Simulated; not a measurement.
# All-electron card of RbAu

```
Au Rb
1.0
     2.45404   -1.41684    4.03878
     0.00000    2.83368    4.03878
    -2.45404   -1.41684    4.03878
Au Rb
1 1
Direct
  0.00000 0.00000 0.00000
  0.50000 0.50000 0.50000
```

Atom numbers follow the list: Au1, Rb2.

The conventional cell has a = 4.908 Å, b = 4.908 Å, c = 12.116 Å, α = 90.00°, β = 90.00°, γ = 120.00°. Au (atom 1) has 6 Rb at 3.48 Å as nearest neighbours. Rb (atom 2) has 6 Au at 3.48 Å as nearest neighbours.

The structure comes from a relaxation in the same program, started in the L11 type, and has space group R-3m. Whether it is a known phase or the ground state wasn't checked.

Spin–orbit coupling is left out, though it moves levels of the heavy atoms by tenths of an eV or more.

Methods: DFT, r2SCAN, all-electron LAPW, scalar-relativistic; DFT, r2SCAN, PAW with the program's default frozen-core files, scalar-relativistic; DFT, r2SCAN, all-electron PAW with datasets made for the crystal, scalar-relativistic.

For LAPW: a Γ-centred 12×12×12 k mesh, Fermi–Dirac smearing of 0.05 eV, basis error target 1 meV/atom, no spin polarisation. PAW takes a cutoff of 500 eV at this cell (files made with PBE, cores remade for this functional). The crystal-made all-electron datasets (AE datasets) take a cutoff of 240 eV at this cell. The runs share mesh, smearing and spin set-up. Values come from LAPW unless marked.

No spin–orbit coupling: at heavy atoms the gradients can be off by tens of per cent for that reason.

* Band gap: 2.48 eV
* Löwdin charges (with 0.04 e of the cell spilling out of the atomic basis, so their sizes and signs hang on that basis): Au1 -0.62, Rb2 0.66 e
* Bader charges (from the PAW run): Au1 -0.80, Rb2 +0.80 e
* Field gradients Vzz (crystal-made datasets): Au1 0.17 (η = 0.00), Rb2 -0.11 (η = 0.00) in 10²¹ V/m²
* Volume per atom: 42.13 Å³
* Pressure at this cell: -0.01 GPa

Run times: 3 timed runs behind this (inputs of 2 atoms) took 1.7 to 3.5 min of wall time each, on one thread of Intel Xeon at 2.5 GHz (Skylake/Cascade Lake). Launch command: `dft run input.yaml --threads 1 --pin off --max-ram 2048MiB --backend cpu --events-out ev --progress --plain --runs-dir out`. The hosts were shared with other jobs. The program was a development build.
